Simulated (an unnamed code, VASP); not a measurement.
**One calculation of InSe, two programs**

```
CELL_PARAMETERS angstrom
3.96640 0.00000 0.00000
-1.98320 3.43500 0.00000
0.00000 0.00000 34.52000
ATOMIC_POSITIONS crystal
Se 0.66667 0.33333 0.20296
Se 0.66667 0.33333 0.35787
In 0.33333 0.66667 0.24044
In 0.33333 0.66667 0.32039
```

Alike in both runs: functional PBEsol; dispersion D4; k mesh 12 × 12 × 1; occupations gaussian, width 0.03 eV; no spin polarisation.

The unnamed code relaxed the structure, and its values are those at the end. VASP's run is a single point on that final structure, the one shown.

```csv
,VASP,unnamed code
version,VASP 6.6.1,unnamed code
potentials or method,"VASP PAW PBE potentials, release 64 (Se, In_d)","scalar-relativistic, plane waves, PAW"
plane-wave cutoff (eV),520,420
valence electrons in the cell,38,58
```

VASP gave:

```
gap on the k mesh at the Fermi level (eV) : 1.76
least direct gap on the mesh (eV)         : 1.84
rms of the force components (eV/Å)        : 0.011
```

Q: Which values does the unnamed code return?

A: gap on the k mesh at the Fermi level (eV): 1.77; least direct gap on the mesh (eV): 1.85; rms of the force components (eV/Å): 0.000.

The two sets of potentials don't hold the same shells in valence. The unnamed code warned: «slab_cell_height_set».

Caveats: the PAW data sets were made with another functional, which shifts forces and pressure a little (VASP); spin-orbit coupling is left out, which moves the levels of the heavy elements. PBEsol gaps usually lie below the measured ones, often by a third to a half.

How long it took:

- unnamed code: 151 s of wall time on 2 threads of an Intel Xeon Platinum 8259CL (Skylake/Cascade Lake), started by `dft run input.yaml --threads 2 --pin off --max-ram 5120MiB --backend cpu --events-out ev --progress --plain --runs-dir out`.

Each run was timed once on a shared host, so it is rough. The unnamed code's time covers its whole relaxation, of 7 steps. The unnamed code was a development build.
